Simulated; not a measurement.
**RbPd: convergence with k mesh**

Input of the first run (k mesh 2 × 2 × 2); the others differ in this setting and in those tied to it:

File input.yaml:

```yaml
crystal:
  lattice:
    - [0.0, 3.09676194, 3.09676194]
    - [3.09676194, 0.0, 3.09676194]
    - [3.09676194, 3.09676194, 0.0]
  atoms:
    - { symbol: Rb, position: [0.49592, 0.501687, 0.501116] }
    - { symbol: Pd, position: [-0.000464, -0.009496, -0.003461] }
hamiltonian:
  xc: pbe
  pseudopotentials: { kind: paw }
kpoints:
  mp_grid: { grid: [2, 2, 2] }
scf:
  occupations: { method: cold, width: 0.1 }
output:
  forces: true
  stress: true
  eigenvalues: true
```

Potentials or basis: built-in PAW.

Launch:

```sh
$ dft run input.yaml --threads 2 --pin off --max-ram 5632MiB --backend cpu --events-out ev --progress --plain --runs-dir out
```

The cell isn't the ideal one: atoms moved at random, drawn with an rms of 0.05 Å.

The cell was built by a generator and needn't be a form met in nature.

Hardware: 2 threads of Arm Neoverse V1, on a shared host.

| k mesh | energy less the tightest run, at zero smearing (meV/atom) | pressure (GPa) | largest force (eV/Å) | gap on the mesh (eV) | SCF cycles | CPU time (s) | peak memory (GiB) |
| --- | --- | --- | --- | --- | --- | --- | --- |
| 2 × 2 × 2 | 97.50 | 3.04 | 0.038 | 0.755 | 7 | 0.97 | 0.28 |
| 3 × 3 × 3 | -56.06 | 3.62 | 0.081 | 0.000 | 6 | 1.6 | 0.29 |
| 4 × 4 × 4 | 38.42 | 4.42 | 0.068 | 0.000 | 6 | 3.1 | 0.32 |
| 6 × 6 × 6 | 14.21 | 3.84 | 0.081 | 0.000 | 7 | 9.2 | 0.4 |
| 7 × 7 × 7 | -4.59 | 4.03 | 0.075 | 0.000 | 6 | 13 | 0.46 |
| 8 × 8 × 8 | 4.09 | 3.81 | 0.079 | 0.000 | 7 | 21 | 0.53 |
| 10 × 10 × 10 | 1.49 | 3.86 | 0.078 | 0.000 | 7 | 40 | 0.75 |
| 12 × 12 × 12 | 0.00 | 3.84 | 0.078 | 0.000 | 8 | 70 | 1.1 |

Against the tightest run, the pressure stays within 0.1 GPa from 8 × 8 × 8 on; the largest force stays within 0.005 eV/Å from 6 × 6 × 6 on; the gap on the mesh stays within 0.01 eV from 3 × 3 × 3 on. Not settled before the last step: the energy (to 1 meV/atom). Meshes of other sizes hit other points, so gaps and Fermi surfaces needn't settle smoothly. The tightest run that finished is the yardstick and may itself not be fully converged.
